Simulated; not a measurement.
# Ca3AsN: the cost of one run

Program: an electronic-structure code. Level of theory: DFT LDA, scalar-relativistic, plane waves, PAW. These are calculated values, not measurements.

## (1) The structure to begin with

The structure is cubic, space group Pm-3m (No. 221). The conventional cell has a = 4.751 Å, b = 4.751 Å, c = 4.751 Å, α = 90.00°, β = 90.00°, γ = 90.00°. Ca (site symmetry 4/mmm) has 2 N at 2.38 Å and 8 Ca at 3.36 Å and 4 As at 3.36 Å as nearest neighbours. As (site symmetry m-3m) has 12 Ca at 3.36 Å as nearest neighbours. N (site symmetry m-3m) has 6 Ca at 2.38 Å as nearest neighbours.

Structure file:

```cif
data_structure
_symmetry_space_group_name_H-M 'P 1'
_symmetry_Int_Tables_number 1
_cell_length_a 4.7509
_cell_length_b 4.7509
_cell_length_c 4.7509
_cell_angle_alpha 90.000
_cell_angle_beta 90.000
_cell_angle_gamma 90.000
_cell_volume 107.23
loop_
_atom_site_label
_atom_site_type_symbol
_atom_site_fract_x
_atom_site_fract_y
_atom_site_fract_z
_atom_site_occupancy
Ca1 Ca 0.50000 0.50000 0.00000 1
Ca2 Ca 0.50000 0.00000 0.50000 1
Ca3 Ca 0.00000 0.50000 0.50000 1
As1 As 0.00000 0.00000 0.00000 1
N1 N 0.50000 0.50000 0.50000 1
```

The structure comes from the Materials Project (structure only).

## (2) Quick check of gap, pressure and forces

input.yaml

```yaml
crystal:
  lattice:
    - [4.75089971, 0.0, 0.0]
    - [0.0, 4.75089971, 0.0]
    - [0.0, 0.0, 4.75089971]
  atoms:
    - { symbol: Ca, position: [0.5, 0.5, 0.0] }
    - { symbol: Ca, position: [0.5, 0.0, 0.5] }
    - { symbol: Ca, position: [0.0, 0.5, 0.5] }
    - { symbol: As, position: [0.0, 0.0, 0.0] }
    - { symbol: "N", position: [0.5, 0.5, 0.5] }
basis:
  ecutwfc: 420
kpoints:
  mp_grid: { grid: [4, 4, 4] }
hamiltonian:
  xc: lda
scf:
  occupations: { method: gaussian, width: 0.1 }
output:
  forces: true
  stress: true
  eigenvalues: true
```

What time and memory should one allow on 1 thread of an x86-64 CPU, shared host?

About 2 s, with a peak of 0.39 GiB.
